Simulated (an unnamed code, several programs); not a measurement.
An ordered 4-atom cell of CuLaS2 on the rocksalt lattice (R-3m), relaxed with PBE in the unnamed code (plane waves, PAW): space group R-3m (No. 166), trigonal; conventional cell a = 4.147 Å, c = 17.012 Å, 21.12 Å³ an atom. Cu is surrounded by 6 S at 2.70 Å; La is surrounded by 6 S at 2.87 Å; S is surrounded by 3 Cu at 2.70 Å and 3 La at 2.87 Å. The cell was then scaled with its shape and fractional coordinates held, which makes it stiffer than a relaxed compression. (Calculated; spin-unpolarised; the phase may be known or hypothetical.)

```csv
V (Å³/atom),E (meV/atom)
19.848,19.93
20.482,4.71
21.115,0.00
22.382,16.12
```

Q: Pass a cubic E = c₀ + c₁u + c₂u² + c₃u³, with u = V − 20.957 Å³, through these points.

A: c₀ = 0.28, c₁ = -3.565, c₂ = 11.689, c₃ = -0.9716 (meV and Å³).

Q: Where is the minimum, and what bulk modulus follows?

A: dE/du = 0 at u = +0.155, so V₀ = 21.11 Å³. B = V₀ d²E/dV² = 21.11 × (2c₂ + 6c₃u) = 21.11 × 22.472 = 474 meV/Å³, and 1 meV/Å³ is 0.16022 GPa: 76 GPa. A third-order Birch-Murnaghan fit to all five points gives 21.12 Å³ and 75 GPa.

Q: Predict the energy and the pressure at the withheld volume, 21.749 Å³.

A: With u = +0.792: E ≈ 4.31 meV and P = −dE/dV ≈ -2.10 GPa. The run gives 4.25 meV and, from its stress, -2.09 GPa.

Timing: 5 of the runs behind this (PBE single point; inputs of 4 atoms) took 1.8 to 2 s of wall time each (median 1.9 s), on 2 threads of Intel Xeon Platinum 8375C (Ice Lake). Launch command: `dft run input.yaml --threads 2 --pin off --max-ram 2764MiB --backend cpu --events-out ev --progress --plain --runs-dir out`. The hosts were shared with other jobs. The unnamed code was a development build.
